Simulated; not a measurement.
Runs of the program on TePt. Symmetry: P-6m2, No. 187, hexagonal system. Conventional cell: a = 3.955 Å, b = 3.955 Å, c = 3.860 Å, α = 90.00°, β = 90.00°, γ = 120.00°. Pt (site symmetry -6m2) has 6 Te at 2.99 Å as nearest neighbours. Te (site symmetry -6m2) is surrounded by 6 Pt at 2.99 Å. Measurements of this composition are mostly on another form, of space group No. 166.

```tsv
task	level	spin	cell	k mesh	gap on the mesh (eV)	pressure (GPa)	relaxed volume (Å³/atom)
relaxation of cell and atoms	HF	off	relaxed	4 × 4 × 4	none	0.0	23.63
single point	PBEsol0	off	as given	4 × 4 × 4	none	(b)	-
relaxation of cell and atoms	PBEsol0	off	relaxed	4 × 4 × 4	none	0.0	21.27
single point	PBE0	SOC, no magnetisation	as given	4 × 4 × 3	none	(a)	-
single point	HF	off	as given	4 × 4 × 4	none	-8.6	-
```

Alike in all rows: potentials or basis built-in PAW; cutoff (eV) 420; smearing fermi-dirac 0.05 eV; the mesh is coarse, so values aren't converged.

Fill in the values left out.

(a) -14.3; (b) -17.6.

Caveats: all runs use coarse meshes; the PAW data sets come from PBE, with cores solved anew for the run's functional, which leaves a small shift of forces and pressure; the thresholds are loose for stress (some runs); the plane-wave basis is chosen anew once the cell has moved, so the energies of steps on either side of that aren't comparable (some runs); so large a pressure means that the cell lies far from this level's equilibrium, or that cutoff or potentials fall short (some runs); the volume moved by over 15 % (some runs).

A k mesh can miss the band edges, and rows without SOC leave out spin-orbit coupling on Pt, Te.

A gap of «none» marks a metal or a gap under the smearing width.

Wall time of the runs with 2 atoms in the input: PBEsol0 single point, 8.1 s; HF single point, 11 s; PBE0 single point with spin-orbit coupling, 31 s; PBEsol0 cell relaxation, 39 s; HF cell relaxation, 50 s. They ran on one NVIDIA H100 GPU, with 2 threads of AMD EPYC 7R13 (Zen 3). This isn't a like-for-like benchmark. The hosts were shared, so the times are rough. The program was a development build.
